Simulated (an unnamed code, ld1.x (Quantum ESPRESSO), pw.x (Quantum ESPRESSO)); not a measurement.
Mg (Z = 12): does the TM potential hold in the solid?

```
Element                 : magnesium
Generator               : ld1.x (Quantum ESPRESSO) 7.5
Type                    : norm-conserving Troullier–Martins (Kleinman–Bylander form)
Functional              : LDA (PW92)
Relativity              : scalar-relativistic
Frozen core             : [Ne]
Valence charge          : 2
Reference configuration : 3s2 3p0
Partial waves           : 3s (bound): rc 2.80 bohr; 3p (bound, empty): rc 2.65 bohr; 3d channel at 0.2 Ry: rc 2.70 bohr
Local potential         : all-electron potential smoothed inside 2.50 bohr (lloc = -2)
Core correction         : a·sin(br)/r model core, default radius (core density twice the valence density)
```

Atomic tests: cutoffs needed: 6 Ry and 15 Ry (the cutoffs (Ry, on a coarse ladder) from which the occupation-weighted sum of valence levels, in a spherical-Bessel basis at the reference potential, stays within 10 and 1 mRy of its value at 400 Ry); ghost test: no extra level below or beside the all-electron valence levels (s, p, d, f tested) (spherical-Bessel basis up to 400 Ry, 20 bohr box); largest excitation error: -34 meV (all-electron minus pseudo) for 3s0 3p1, out of 5 test configurations.

Crystal test: fcc Mg in pw.x 7.5, no spin, 13³ k-points, Fermi–Dirac smearing 0.01 Ry, cutoffs 50/200 Ry. The lattice is a test structure that the element need not adopt, and mesh and smearing are coarse.

pw.x input:

```
&control
  calculation='scf', prefix='x', pseudo_dir='./', outdir='./tmp', tstress=.true., disk_io='none'
/
&system
  ibrav=0, nat=1, ntyp=1, ecutwfc=50, ecutrho=200, nbnd=8,
  occupations='smearing', smearing='fd', degauss=0.01
/
&electrons
  conv_thr=1e-09, mixing_beta=0.4, electron_maxstep=70
/
ATOMIC_SPECIES
Mg 1.0 Mg.UPF
CELL_PARAMETERS angstrom
  0.00000000 2.21969235 2.21969235
  2.21969235 0.00000000 2.21969235
  2.21969235 2.21969235 0.00000000
ATOMIC_POSITIONS crystal
Mg 0.0000 0.0000 0.0000
K_POINTS automatic
13 13 13 0 0 0
```

```bash
pw.x < Mg.scf.in > Mg.scf.out
```

Problem. How does the run end?

Solution. It converges; the pressure is -0.53 GPa against -0.08 GPa from all-electron LAPW.  The log shows:

```
Message from routine setup:
     using ibrav=0 with symmetry is DISCOURAGED, use correct ibrav instead
     lattice parameter (alat)  =       5.9321  a.u.
     unit-cell volume          =     147.6063 (a.u.)^3
     number of electrons       =         2.00
     number of Kohn-Sham states=            8
     kinetic-energy cutoff     =      50.0000  Ry
     charge density cutoff     =     200.0000  Ry
     scf convergence threshold =      1.0E-09
     Exchange-correlation= PW
     number of k points=    84  Fermi-Dirac smearing, width (Ry)=  0.0100
     iteration #  1     ecut=    50.00 Ry     beta= 0.40
     total energy              =      -2.65832752 Ry
     estimated scf accuracy    <       0.00381561 Ry
     iteration #  2     ecut=    50.00 Ry     beta= 0.40
     total energy              =      -2.65784144 Ry
     estimated scf accuracy    <       0.00127637 Ry
     iteration #  3     ecut=    50.00 Ry     beta= 0.40
     total energy              =      -2.65787149 Ry
     estimated scf accuracy    <       0.00000118 Ry
     iteration #  4     ecut=    50.00 Ry     beta= 0.40
     total energy              =      -2.65787162 Ry
     estimated scf accuracy    <       0.00000001 Ry
     iteration #  5     ecut=    50.00 Ry     beta= 0.40
     the Fermi energy is     3.6776 ev
!    total energy              =      -2.65787162 Ry
     estimated scf accuracy    <          5.6E-10 Ry
     smearing contrib. (-TS)   =      -0.00195929 Ry
     The total energy is F=E-TS. E is the sum of the following terms:
     one-electron contribution =       1.33452831 Ry
     hartree contribution      =       0.00352947 Ry
     xc contribution           =      -1.80789730 Ry
     ewald contribution        =      -2.18607281 Ry
     convergence has been achieved in   5 iterations
          total   stress  (Ry/bohr**3)                   (kbar)     P=       -5.30
     Message from routine punch:
     Nothing written, as per user request (disk_io='none')
```

Run time: one of the runs behind this took 1.1 s of wall time on one thread of Arm Neoverse V2. The machine was shared, so the time is rough.
